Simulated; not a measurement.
**Si4C3 under compression: one row to predict**

The cell was found from a proposed guess, not taken from experiment.

Theory: DFT PBE, scalar-relativistic, plane waves, PAW. Settings of the last relaxation (14-atom cell): 420 eV, 12×12×2 k points, Gaussian smearing of 0.10 eV, no spin polarisation.

```
Si C
1.0
     3.13765    0.00000    0.00000
    -1.56882    2.71728    0.00000
     0.00000    0.00000   18.80784
Si C
8 6
Direct
  0.66667 0.33333 0.26447
  0.33333 0.66667 0.13068
  0.00000 0.00000 0.99728
  0.33333 0.66667 0.80056
  0.66667 0.33333 0.66596
  0.00000 0.00000 0.39812
  0.33333 0.66667 0.53174
  0.33333 0.66667 0.92652
  0.33333 0.66667 0.23115
  0.00000 0.00000 0.09792
  0.66667 0.33333 0.76821
  0.33333 0.66667 0.63328
  0.66667 0.33333 0.36518
  0.00000 0.00000 0.49922
```

The cell was set to several volumes, with shape and atoms relaxed at each where symmetry leaves them free. Pressure is positive in compression, and energies count from the lowest row. No row has a gap on its mesh.

| row | V (Å³/atom) | P (GPa) | ΔE (meV/atom) |
| --- | --- | --- | --- |
| 1 | 10.079 | 28.52 | 106.7 |
| 2 | 10.423 | 19.31 | 55.7 |
| 3 | 10.767 | ? | ? |
| 4 | 11.110 | 5.68 | 6.4 |
| 5 | 11.454 | 0.00 | 0.0 |
| 6 | 11.797 | -5.09 | 5.6 |
| 7 | 12.141 | -9.46 | 21.4 |
| 8 | 12.599 | -14.12 | 55.5 |

Question: Find B = −V·ΔP/ΔV from rows 4 and 6 and from rows 1 and 2, and from the two its slope B′ and its value B0 at zero pressure.

Answer: Rows 4 and 6 give −(11.110 + 11.797)/2 × (-5.09 − (5.68))/(11.797 − 11.110) = 179.6 GPa at a mean pressure of 0.29 GPa. Rows 1 and 2 give −(10.079 + 10.423)/2 × (19.31 − (28.52))/(10.423 − 10.079) = 274.5 GPa at a mean pressure of 23.91 GPa. So B′ = (274.5 − 179.6)/(23.91 − (0.29)) = 4.02 and B0 = 179.6 − 4.02 × (0.29) = 178.4 GPa. A third-order Birch–Murnaghan fit to all the energies gives B0 = 174.1 GPa and B′ = 3.7.

Question: Estimate the pressure and energy of row 3.

Answer: From row 5, V0 = 11.454 × (1 + (0.00)/178.4) = 11.454 Å³/atom. Murnaghan's form P = (B0/B′)·[(V0/V)^B′ − 1] gives (178.4/4.02) × [(11.454/10.767)^4.02 − 1] = 12.53 GPa; the computed pressure is 11.42 GPa, so the estimate is off by +1.11 GPa. The work of compression from row 4, with the mean of the two pressures, gives ΔE = 6.4 + (12.53 + 5.68)/2 × (11.110 − 10.767)/160.2 × 1000 = 25.9 meV/atom (1 eV/Å³ = 160.2 GPa); the computed value is 23.1 meV/atom.

All volumes keep the k mesh of the relaxed cell. Symmetry constrained the relaxation, so the result can be a saddle point.

Wall time of the runs with 14 atoms in the input, where recorded: PBE cell relaxation (2 runs), 56 s to 3.1 min each; PBE fixed-volume relaxation (7 runs), 1.9 to 4.6 min each. They ran on one thread of Intel Xeon Platinum 8259CL (Skylake/Cascade Lake). Launch command: `dft run input.yaml --threads 1 --pin off --max-ram 2560MiB --backend cpu --events-out ev --progress --plain --runs-dir out`. Each time covers all that its run computed. The hosts were shared with other jobs. The program was a development build.
